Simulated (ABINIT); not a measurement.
A calculation with ABINIT 10.8.3 (patched build) of NbW (ASE script, structure typed inline):

Contents of run.py:

```python
import json, os
import numpy as np
from ase.units import GPa
from ase.calculators.abinit import Abinit, AbinitProfile
from ase import Atoms

atoms = Atoms(['Nb', 'W'],
              cell=[[0.0, 2.67328356, 2.67328356], [2.67328356, 0.0, 2.67328356], [2.67328356, 2.67328356, 0.0]],
              scaled_positions=[[0.0, 0.0, 0.0], [0.5, 0.5, 0.5]],
              pbc=True)

profile = AbinitProfile(command='abinit', pp_paths=[os.path.abspath('pseudos')])
params = dict(
    pps='pawxml', xc='PBE',
    ecut=435.3822,
    pawecutdg=870.7644,
    pawxcdev=0,
    kptopt=1,
    ngkpt=[9, 9, 9],
    nshiftk=1,
    shiftk=[0.0, 0.0, 0.0],
    ixc=11,
    nband=18,
    occopt=3,
    tsmear=0.05,
    nstep=100,
    tolvrs=1e-09,
    prtwf=0,
    prtden=0,
)

atoms.calc = Abinit(profile=profile, directory='run', **params)
energy = atoms.get_potential_energy()
forces = atoms.get_forces()
stress = atoms.get_stress()
print(f'energy {energy:.6f} eV')
print('forces (eV/A)')
print(np.round(forces, 5))
print('stress (GPa, Voigt, tension positive)', np.round(stress / GPa, 4))
json.dump(dict(energy=energy, forces=forces.tolist(), stress=stress.tolist(), cell=atoms.cell.tolist(), frac=atoms.get_scaled_positions(wrap=False).tolist()), open('results.json', 'w'))
```

Potentials or basis: JTH PAW PBE v2.0.

Run with:

```console
$ python run.py
```

The cell was built by a generator and needn't be a form met in nature.

Task: Write the same calculation in another form: native input, structure typed inline.

Result: As run:

Contents of run.abi:

```
pp_dirpath "./"
pseudos "Nb.GGA_PBE-JTH.xml, W.GGA_PBE-JTH.xml"

acell 3*1.0 Angstrom
rprim
     0.0000000000     2.6732835600     2.6732835600
     2.6732835600     0.0000000000     2.6732835600
     2.6732835600     2.6732835600     0.0000000000
ntypat 2
znucl 41 74
natom 2
typat 1 2
xred
     0.0000000000     0.0000000000     0.0000000000
     0.5000000000     0.5000000000     0.5000000000

ecut 16.0
pawecutdg 32.0
pawxcdev 0

kptopt 1
ngkpt 9 9 9
nshiftk 1
shiftk 0.0 0.0 0.0

ixc 11

nband 18
occopt 3
tsmear 0.05 eV

nstep 100
tolvrs 1.0e-9

iomode 3
prtwf 0
prteig 0
prtebands 0
enunit 1
prtden 1
prtvha 1
prtvclmb 1
prtpot 1
```

Potentials or basis: JTH PAW PBE v2.0.

Run with:

```console
$ abinit run.abi > log 2>&1
```

Both were run:

|  | ASE script, structure typed inline | native input, structure typed inline |
| --- | --- | --- |
| Pressure | 0.5 GPa | 0.5 GPa |
| Band gap on the k mesh | none (metal or under the smearing width) | none (metal or under the smearing width) |
| Valence electrons inside the program's atomic spheres | Nb 10.25; W 11.75 | Nb 10.25; W 11.75 |

Keys that steer only the numerical path or the files written may differ.

Two timed runs behind this (PBE single point; inputs of 2 atoms) needed 18 s of wall time each, on one thread of Arm Neoverse V2. The hosts were shared, so the times are rough.
